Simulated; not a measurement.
**What a trial cell of Si7P relaxes into**

Computed with DFT PBE, scalar-relativistic, plane waves, PAW. Cutoff 420 eV, Gaussian smearing, Γ-centred meshes. Cell and atoms relax first on a coarse mesh, the cell is then made exact in the group found at 0.06 to 0.08 Å, and last on a converged mesh; the steps can't lower the symmetry of their start. No spin polarisation.

The guess for Si7P was proposed by analogy with related compounds (P-3m1, No. 164). Its size is a guess.

```cif
data_structure
_symmetry_space_group_name_H-M 'P 1'
_symmetry_Int_Tables_number 1
_cell_length_a 3.8400
_cell_length_b 3.8400
_cell_length_c 25.3000
_cell_angle_alpha 90.000
_cell_angle_beta 90.000
_cell_angle_gamma 120.000
_cell_volume 323.08
loop_
_atom_site_label
_atom_site_type_symbol
_atom_site_fract_x
_atom_site_fract_y
_atom_site_fract_z
_atom_site_occupancy
Si1 Si 0.00000 0.00000 0.32530 1
Si2 Si 0.00000 0.00000 0.41820 1
Si3 Si 0.66667 0.33333 0.29430 1
Si4 Si 0.33333 0.66667 0.17040 1
Si5 Si 0.66667 0.33333 0.20130 1
Si6 Si 0.00000 0.00000 0.67470 1
Si7 Si 0.00000 0.00000 0.58180 1
Si8 Si 0.33333 0.66667 0.70570 1
Si9 Si 0.66667 0.33333 0.82960 1
Si10 Si 0.33333 0.66667 0.79870 1
Si11 Si 0.00000 0.00000 0.04640 1
Si12 Si 0.00000 0.00000 0.95360 1
Si13 Si 0.33333 0.66667 0.07740 1
Si14 Si 0.66667 0.33333 0.92260 1
P1 P 0.33333 0.66667 0.44920 1
P2 P 0.66667 0.33333 0.55080 1
```

Energies over the elements count from the elements' standard structures at the same level, with no fitted energy shifts. The references include black phosphorus.

Question: What does it relax into?

Answer: The symmetry stays P-3m1 (No. 164). The volume per atom grows by 5.7 %, from 20.2 to 21.3 Å³. The shortest distance goes from 2.35 Å (Si–Si) to 2.34 Å (Si–Si). Conventional cell: a = 3.793 Å, c = 27.410 Å. Around Si on its first site lie 4 Si at 2.34–2.35 Å; Si on its second site has 1 Si at 2.35 Å and 3 P at 2.38 Å; Si on its third site has 4 Si at 2.34–2.37 Å; Si on its fourth site has 4 Si at 2.34–2.37 Å; around P lie 3 Si at 2.38 Å; 3 more sites not described.

```yaml
crystal:
  lattice:
    - [3.79287, 0.00000, 0.00000]
    - [-1.89643, 3.28472, 0.00000]
    - [0.00000, 0.00000, 27.41046]
  atoms:
    - { symbol: Si, position: [0.00000, 0.00000, 0.30536] }
    - { symbol: Si, position: [0.00000, 0.00000, 0.39121] }
    - { symbol: Si, position: [0.66667, 0.33333, 0.27559] }
    - { symbol: Si, position: [0.33333, 0.66667, 0.15937] }
    - { symbol: Si, position: [0.66667, 0.33333, 0.18925] }
    - { symbol: Si, position: [0.00000, 0.00000, 0.69464] }
    - { symbol: Si, position: [0.00000, 0.00000, 0.60879] }
    - { symbol: Si, position: [0.33333, 0.66667, 0.72441] }
    - { symbol: Si, position: [0.66667, 0.33333, 0.84063] }
    - { symbol: Si, position: [0.33333, 0.66667, 0.81075] }
    - { symbol: Si, position: [0.00000, 0.00000, 0.04315] }
    - { symbol: Si, position: [0.00000, 0.00000, 0.95685] }
    - { symbol: Si, position: [0.33333, 0.66667, 0.07306] }
    - { symbol: Si, position: [0.66667, 0.33333, 0.92694] }
    - { symbol: P, position: [0.33333, 0.66667, 0.42512] }
    - { symbol: P, position: [0.66667, 0.33333, 0.57488] }
```

Question: How does it come out in energy, and is it a metal?

Answer: The formation energy is −0.002 eV/atom and the gap on the 12×12×1 mesh of the 16-atom cell is 0.63 eV.

The formation energy is too near zero to say whether this cell lies below the elements.

The last run used Gaussian smearing of 0.02 eV. Weakly bound directions are ill-defined at this level, which has no dispersion term. Kohn–Sham gaps at this level usually fall short of measured ones. The reference form of P is held partly by dispersion forces, which this level lacks. A later test with randomly moved atoms came back to the same energy, though modes that don't fit the test's cell weren't probed.

Cost: 3 of the runs behind this (PBE cell relaxation; inputs of 16 atoms) took 21 s to 10 min of wall time each, on one thread of Intel Xeon Platinum 8488C (Sapphire Rapids). Launch command: `dft run input.yaml --threads 1 --pin off --max-ram 2560MiB --backend cpu --events-out ev --progress --plain --runs-dir out`. The hosts were shared with other jobs. The program was a development build.
